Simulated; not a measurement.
# HCl: from a trial structure to a relaxed crystal

Level of theory: DFT PBE, scalar-relativistic, plane waves, PAW. Cutoff 420 eV, Γ-centred k mesh, Gaussian smearing, no spin polarisation in the final step.

The start puts HCl on the MnP structure type (Pnma, No. 62), with H in place of Mn, Cl in place of P, at a guessed volume.

```xyz
8
Lattice="6.0832 0.0000 0.0000 0.0000 3.6696 0.0000 0.0000 0.0000 6.8419" Properties=species:S:1:pos:R:3 pbc="T T T"
H     6.0528    2.7522    1.3684
H     0.0304    0.9174    5.4735
H     3.0720    0.9174    4.7893
H     3.0112    2.7522    2.0526
Cl    4.9274    2.7522    3.8999
Cl    1.1558    0.9174    2.9420
Cl    4.1974    0.9174    0.4789
Cl    1.8858    2.7522    6.3629
```

Cell and atoms relax at zero pressure; the relaxation can't lower the symmetry of the start. After a coarse first stage the cell is made exact in the group found at 0.06 Å.

The zero of energy is the elements' standard structures at the same level (Cl₂, H₂ as molecules); no fitted shifts are applied.

Q: Which crystal results?

A: It keeps Pnma (No. 62), but not the shape of the type it started on. Conventional cell: a = 5.295 Å, b = 4.944 Å, c = 8.454 Å. Around H lie 1 Cl at 1.32 Å; Cl is coordinated by 1 H at 1.32 Å.

```xyz
8
Lattice="5.2950 0.0000 0.0000 0.0000 4.9438 0.0000 0.0000 0.0000 8.4542" Properties=species:S:1:pos:R:3 pbc="T T T"
H     0.4847    3.7078    1.8129
H     4.8103    1.2359    6.6414
H     2.1628    1.2359    6.0400
H     3.1322    3.7078    2.4143
Cl    4.1373    3.7078    3.2682
Cl    1.1577    1.2359    5.1860
Cl    3.8052    1.2359    7.4953
Cl    1.4898    3.7078    0.9589
```

Q: What are its volume, energy, density and gap?

A: The volume per atom is 27.7 Å³, the density is 1.1 g/cm³ and the energy over the elements is -0.535 eV/atom. The gap on the 4×6×4 mesh is 5.82 eV.

The final run used a 4×6×4 mesh on its 8-atom cell and 0.02 eV smearing. Weakly bound directions are ill-defined at this level, which has no dispersion term. A structure relaxed within its symmetry needn't be a true minimum. The steps took about 10 core-minutes in all.

Hardware for the timed run behind this: one thread of Arm Neoverse N1. The host was shared with other jobs. The program was a development build.
